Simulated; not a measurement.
Is this Si structure a true minimum?

The cell was found from a structure generator's guess, not taken from experiment.

All numbers below come from DFT PBE, scalar-relativistic, plane waves, PAW. Cutoff 420 eV; k points 8×10×6 on the computed 8-atom cell (Γ-centred); Gaussian smearing, width 0.10 eV; no spin polarisation.

The cell below (8 atoms, space group Pnma (No. 62)) is relaxed within its symmetry.

```yaml
crystal:
  lattice:
    - [5.72414, 0.00000, 0.00000]
    - [0.00000, 3.62660, 0.00000]
    - [0.00000, 0.00000, 6.29530]
  atoms:
    - { symbol: Si, position: [0.74749, 0.25000, 0.91763] }
    - { symbol: Si, position: [0.24749, 0.25000, 0.58237] }
    - { symbol: Si, position: [0.25251, 0.75000, 0.08237] }
    - { symbol: Si, position: [0.75251, 0.75000, 0.41763] }
    - { symbol: Si, position: [0.50278, 0.25000, 0.25170] }
    - { symbol: Si, position: [0.00278, 0.25000, 0.24830] }
    - { symbol: Si, position: [0.49722, 0.75000, 0.74830] }
    - { symbol: Si, position: [0.99722, 0.75000, 0.75170] }
```

For the test it was strained at random (σ = 1.5 % a component), the atoms were moved at random (σ = 0.05 Å), and all was relaxed again on a coarse 6×4×4 mesh (in the run’s order of axes) with 0.20 eV smearing, with no symmetry imposed.

Question: Does it come back?

Answer: It returns, within 1 meV/atom of the unmoved cell on that mesh and with the same symmetry when read at 0.1 Å (P2_1/m at 0.01 Å, so small strains and shifts remain). So it is stable against the distortions that fit this cell and that this random move excites. Modes that don't fit the cell aren't tested. Another cell of Si relaxed alike, in Pccm, lies 119 meV/atom lower, so this cell isn't the stable form at this level.

Wall-clock times, where recorded: PBE single point (8 atoms), 4.1 s; PBE cell relaxation (3 runs, 6 to 8 atoms), 49 to 84 s each. They ran on one thread of Arm Neoverse V1 or Intel Xeon Platinum 8581C (Emerald Rapids). Launch command: `dft run input.yaml --threads 1 --pin off --max-ram 2560MiB --backend cpu --events-out ev --progress --plain --runs-dir out`. Each time covers all that its run computed. The hosts were shared with other jobs. The program was a development build.
